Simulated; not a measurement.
# Polymorphs of SnGe3Te4

Method: DFT PBE, scalar-relativistic, plane waves, PAW. Settings: cutoff 420 eV, Γ-centred meshes spaced at most about 0.3 Å⁻¹, and about 0.25 Å⁻¹ or finer for metals (2π included), Gaussian smearing. No spin polarisation.

Energies over the elements count from the elements' standard structures at the same level, with no fitted energy shifts. The references include grey tin.

All energies are static (0 K, no zero-point motion). Only the structures computed here compete, so a lower one can exist. For metals, differences of a few meV/atom aren't resolved. No dispersion correction is applied, so the spacing and binding between layers, chains or molecules are poorly described (Pmm2), and this can change margins and order among such cells. These runs have no spin–orbit coupling, which can matter for Te. Kohn–Sham gaps at this level usually fall short of measured ones. The missing spin–orbit coupling can work the other way here. The zero gap of P4/mmm may come from the functional, which often closes small gaps. The reference form of Te is held partly by dispersion forces, which this level lacks.

Invented guesses were relaxed alike, and ends that match in structure were merged. ΔE counts from the first row. Coordination counts Te atoms around Ge and Sn (those within 1.25 times the shortest such distance or 1.15 times the sum of covalent radii, 1.27 where that leaves under three; a plus sign parts nearer from farther groups; the shortest distance is added where it exceeds 1.18 times the sum of covalent radii; a slash parts the counts of unlike sites). The ends were matched against large subsets of the Crystallography Open Database and the Materials Project, so a missing match doesn't prove that a structure is unreported.

```
#                          reached from  type and space group  atoms  Å³/atom             coordination  ΔE (meV/atom)  gap on mesh (eV)  in databases
1   a cell proposed by chemical analogy         R3m (No. 160)      8     29.4           Sn 3+3, Ge 3+3              0              0.53      no match
2  Sn and Ge ordered on rock salt sites            Cm (No. 8)      8     29.6             Sn 6, Ge 3+3              1              0.42      no match
3  Sn and Ge ordered on rock salt sites         R3m (No. 160)      8     30.0             Sn 6, Ge 3+3              8              0.14      no match
4   a cell proposed by chemical analogy            Pm (No. 6)      8     29.8       Sn 5+1, Ge 3+2/3+3             10              0.44      no match
5  Sn and Ge ordered on rock salt sites         Cmmm (No. 65)      8     28.6  Sn 6, Ge 6/6 from 3.1 Å             16              0.00      no match
6  Sn and Ge ordered on rock salt sites      I4/mmm (No. 139)      8     28.6  Sn 6, Ge 6/6 from 3.1 Å             24              0.00      no match
7  Sn and Ge ordered on rock salt sites      P4/mmm (No. 123)      8     28.7               Sn 6, Ge 6             25              0.00      no match
8  Sn and Ge ordered on rock salt sites       Pm-3m (No. 221)      8     28.8    Sn 6, Ge 6 from 3.1 Å             31              0.00      no match
9                  Er4SiNi3 type (Pmm2)         Pmm2 (No. 25)      8     30.7             Sn 5, Ge 1+4             58              0.34      no match
```

The first two are tied within the noise. The first: Space group R3m (No. 160), trigonal, a = 4.293 Å, c = 44.128 Å. Around Sn lie 3 Te at 3.02 Å and 3 Te at 3.41 Å; around Ge on its first site lie 3 Te at 2.88 Å and 3 Te at 3.24 Å; Ge on its second site has 3 Te at 2.88 Å and 3 Te at 3.24 Å; Ge on its third site is surrounded by 3 Te at 2.88 Å and 3 Te at 3.23 Å; Te on its first site is surrounded by 3 Ge at 2.88 Å and 3 Ge at 3.24 Å; 3 more sites not described. Its energy over the elements is −0.132 eV/atom. A negative formation energy is needed for stability but isn't enough: competing phases decide. An observed structure of this formula, if there is one, may be missing.

```cif
data_structure
_symmetry_space_group_name_H-M 'R3m:H'
_symmetry_Int_Tables_number 160
_cell_length_a 4.2934
_cell_length_b 4.2934
_cell_length_c 44.1278
_cell_angle_alpha 90.000
_cell_angle_beta 90.000
_cell_angle_gamma 120.000
_cell_volume 704.43
loop_
_atom_site_label
_atom_site_type_symbol
_atom_site_symmetry_multiplicity
_atom_site_Wyckoff_symbol
_atom_site_fract_x
_atom_site_fract_y
_atom_site_fract_z
_atom_site_occupancy
Sn1 Sn 3 a 0.66667 0.33333 0.33273 1
Ge1 Ge 3 a 0.33333 0.66667 0.16617 1
Ge2 Ge 3 a 0.66667 0.33333 0.08571 1
Ge3 Ge 3 a 0.00000 0.00000 0.24671 1
Te1 Te 3 a 0.00000 0.00000 0.13295 1
Te2 Te 3 a 0.33333 0.66667 0.05253 1
Te3 Te 3 a 0.66667 0.33333 0.21354 1
Te4 Te 3 a 0.33333 0.66667 0.29364 1
```

The second: Space group Cm (No. 8), monoclinic, a = 12.381 Å, b = 8.609 Å, c = 4.442 Å, β = 92.6°. Sn is surrounded by 3 Te at 3.04–3.05 Å and 3 Te at 3.29 Å; Ge on a site of symmetry 1 has 3 Te at 2.85–2.88 Å and 3 Te at 3.32–3.37 Å; Ge on a site of symmetry m has 3 Te at 2.87–2.89 Å and 3 Te at 3.18–3.20 Å; around Te on a site of symmetry 1 lie 2 Ge at 2.85–2.87 Å, 1 Sn at 3.04 Å, 2 Ge at 3.20–3.37 Å and 1 Sn at 3.29 Å; 2 more sites not described. Counting Te atoms around Ge and Sn, the first has Sn 3+3, Ge 3+3 and the second has Sn 6, Ge 3+3. Cells relaxed within their symmetry can be saddle points.
